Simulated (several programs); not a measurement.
**What each method gives for In3GaP4 (ordering on zincblende)**

An ordered 8-atom cell of In3GaP4 on the zincblende lattice (P-43m), relaxed with r2SCAN in the unnamed code, was computed with several methods. It is cubic, P-43m (No. 215); a = 5.792 Å in the conventional setting, 24.29 Å³ an atom. Ga is surrounded by 4 P at 2.40 Å; P is surrounded by 1 Ga at 2.40 Å and 3 In at 2.55 Å; In is surrounded by 4 P at 2.55 Å. Spin-unpolarised throughout. Whether this structure exists isn't addressed.

```xyz
8
Lattice="5.7924 0.0000 0.0000 0.0000 5.7924 0.0000 0.0000 0.0000 5.7924" Properties=species:S:1:pos:R:3 pbc="T T T"
Ga    0.0000    0.0000    0.0000
P     1.3835    1.3835    1.3835
In    2.8962    2.8962    0.0000
P     4.4088    4.4088    1.3835
In    2.8962    0.0000    2.8962
P     4.4088    1.3835    4.4088
In    0.0000    2.8962    2.8962
P     1.3835    4.4088    4.4088
```

Gaps and times are for a single point on this cell; volume and bulk modulus come from each method's own relaxation or energy curve at fixed shape, which is too stiff where a cell has free coordinates or axes. Times are rough, from shared hosts (AMD EPYC 9B45; Arm Neoverse V1). A double dagger marks a value from a curve with shape and coordinates held. PM7 (MOPAC): levels, charges or heat of formation failed a check of plausibility, so no values are given. PM6 (MOPAC), PM7 (MOPAC), GFN2-xTB (tblite) treat a cluster of cells at its zone centre, which samples few k points: where these miss a band edge, the gap comes out too large for that reason alone. Gaps from k meshes are read at a limited set of points (mesh, symmetry points, PBE's band edges), so each method's own least gap may be somewhat smaller. xTB and the PM methods were fitted mostly to molecules, and can miss a solid's gap by electronvolts. Minimal bases can be far off for gaps. Times of the plane-wave rungs are withheld (a dash), since they come from other jobs, hosts and meshes; the meshes of hybrids and Hartree-Fock don't converge their gaps to the digits shown. GLLB-SC's gap includes the derivative discontinuity. d marks a direct gap, i an indirect one (no mark: not told apart), a dash a value that wasn't computed or didn't pass its checks.

```tsv
method	kind	gap (eV)	own volume (Å³/atom)	bulk modulus (GPa)	atoms computed	processor time
light PBE (260 eV, its own mesh)	light plane-wave	0.81 d	–	–	8	4 s
PM7 (MOPAC)	semi-empirical	–	–	–	cluster	–
GFN2-xTB (tblite)	tight binding	0.54	–	–	cluster	–
PM6 (MOPAC)	semi-empirical	7.12	–	–	cluster	–
PBE	semilocal	0.78 d	24.95	63‡	8	–
PBE/SZV (CP2K)	small basis	1.07 d	26.28‡	60‡	8	–
r2SCAN	semilocal	1.22 d	24.29	73‡	8	–
PBE+SOC	semilocal	0.75 d	–	–	8	–
GLLB-SC (GPAW)	model potential	1.61	–	–	8	–
PBE/DZVP (CP2K)	small basis	0.74 d	25.21‡	60‡	8	–
HSE06	hybrid	1.58 d	–	–	8	–
PBE0	hybrid	2.17 d	–	–	8	–
```

Against HSE06 (1.58 eV) the nearest gap at the points sampled is that of GLLB-SC (GPAW) (+0.03 eV) and the farthest that of PM6 (MOPAC) (+5.55 eV). HSE06 is only a yardstick of convenience, and nearness to it can be luck.

Volumes against r2SCAN's: PBE +2.7 %.

Runs without a result: GFN1-xTB (tblite) (single point).

Only the rows marked +SOC include spin-orbit coupling.
